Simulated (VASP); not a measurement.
A run of VASP 6.6.1 is set up as follows.

Contents of INCAR:

```
ALGO = Normal ; DIPOL = 0.5 0.5 0.524
EDIFF = 1E-6 ; ENCUT = 520
GGA = PE ; IDIPOL = 3
ISIF = 2 ; ISMEAR = 1
KPAR = 2 ; LASPH = True
LCHARG = True ; LDIPOL = True
LREAL = False ; LVACPOTAV = True
LVHAR = True ; LWAVE = False
NELM = 120 ; PREC = Accurate
SIGMA = 0.1
```

KPOINTS

```
k-points
0
Gamma
  3 3 1
```

File POSCAR:

```
Si12Ni2H                                
1.0
    3.8668983000      0.0000000000      0.0000000000
   -1.9334491000      3.3488322000      0.0000000000
    0.0000000000      0.0000000000     30.6252887400
  Si              Ni              H             
    12     2     1
Direct
     0.0000000000000000    1.0000000000000000    0.2455131406694269
     0.6666669999999968    0.3333330000000032    0.2703659115307573
     0.6666669999999968    0.3333330000000032    0.3475174884459040
     0.3333330000000032    0.6666669999999968    0.3731412003215626
     0.3333330000000032    0.6666669999999968    0.4503467659076793
     0.0000000000000000    0.0000000000000000    0.4759275234675234
     0.0000000000000000    0.0000000000000000    0.5532690995469000
     0.6666669999999968    0.3333330000000032    0.5785491025012949
     0.6666669999999968    0.3333330000000032    0.6554895849893373
     0.0000000000000000    0.0000000000000000    0.7003706429932611
     0.3333340000000007    0.6666659999999993    0.7564083968943685
     0.6666669999999968    0.3333330000000032    0.8011469572597838
     0.3333340000000007    0.6666659999999993    0.6808622867550829
     1.0000000000000000    0.0000000000000000    0.7776388866660061
     0.0000000000000000    0.0000000000000000    0.1963823420511047
```

Potentials or basis: VASP PAW PBE potentials, release 64 (Si, Ni, H).

Launch:

```console
$ cat potpaw_PBE.64/Si/POTCAR potpaw_PBE.64/Ni/POTCAR potpaw_PBE.64/H/POTCAR > POTCAR
$ mpirun -np 4 vasp_std > vasp.out
```

(1) Predict the work function of the upper face.

(2) Predict the work function of the lower face.

(3) Estimate the band gap on the k mesh.

(4) Predict the largest force.

Answers

(1) 4.95 eV.

(2) 4.64 eV.

(3) none (metal or under the smearing width).

(4) 0.594 eV/Å.

Caveat: the k mesh is coarse (spacing up to 0.63 Å⁻¹), so the values aren't converged.

Timing: the VASP run behind this took 2.3 min of wall time on 4 MPI ranks of Intel Xeon Platinum 8488C (Sapphire Rapids). The host was shared with other jobs, which can slow a run.
